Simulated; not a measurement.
These are results of an electronic-structure code, DFT PBE, scalar-relativistic, plane waves, PAW, and for the lanthanide a 4f-in-core norm-conserving potential, not measurements. Several structures of Ho₂Sb₂N were relaxed, and the powder pattern of one of them was computed from 10° to 70° in 2θ (λ = 1.5406 Å; lines under 1 % are left out).

Cu Kα1 powder pattern (kinematic, no thermal factors).
2θ (°) (relative intensity): 19.87 (32), 28.48 (25), 29.04 (64), 30.43 (79), 32.17 (58), 35.44 (2), 36.00 (45), 36.80 (100), 40.37 (8), 40.55 (76), 46.61 (11), 46.87 (20), 48.84 (48), 54.88 (17), 58.55 (2), 58.95 (4), 60.27 (4), 61.34 (20), 62.34 (11), 63.14 (11), 63.46 (15), 63.67 (24), 64.05 (19), 65.05 (15), 66.13 (18), 67.39 (15), 67.86 (18), 69.81 (4)

Question: Which structure gives it?
A.

Space group Immm (No. 71). a = 3.343 Å, b = 7.788 Å, c = 8.930 Å, α = 90.00°, β = 90.00°, γ = 90.00°
| atom | site | symmetry | x | y | z |
| --- | --- | --- | --- | --- | --- |
| Ho | 4h | m2m | 0.5000 | 0.7994 | 0.0000 |
| Sb | 4j | mm2 | 0.0000 | 0.5000 | 0.8282 |
| N | 2a | mmm | 0.0000 | 0.0000 | 0.0000 |

B.

Space group P-3m1 (No. 164). a = 3.455 Å, b = 3.455 Å, c = 11.654 Å, α = 90.00°, β = 90.00°, γ = 120.00°
```tsv
atom	site	symmetry	x	y	z
Ho	2d	3m.	0.3333	0.6667	0.3855
Sb	2d	3m.	0.3333	0.6667	0.8336
N	1b	-3m.	0.0000	0.0000	0.5000
```

C.

Space group Amm2 (No. 38). a = 3.248 Å, b = 9.930 Å, c = 9.629 Å, α = 90.00°, β = 90.00°, γ = 90.00°
```json
{"atom": "Ho", "site": "4e", "symmetry": "m..", "x": "0.5000", "y": "0.1556", "z": "0.2457"}
{"atom": "Sb", "site": "4d", "symmetry": "m..", "x": "0.0000", "y": "0.6517", "z": "0.4529"}
{"atom": "N", "site": "2a", "symmetry": "mm2", "x": "0.0000", "y": "0.0000", "z": "0.2760"}
```

Answer: A. Its strongest line, at 2θ = 36.80°, has d = λ/(2 sin θ) = 2.440 Å and is the (1 2 1) reflection of the conventional Immm cell with a = 3.343 Å, b = 7.788 Å, c = 8.930 Å. The others have their strongest lines at 33.6° (B); 12.8° (C).

The cells needn't be stable.

The lanthanide is trivalent by construction, without f bands, f moments or other valences.
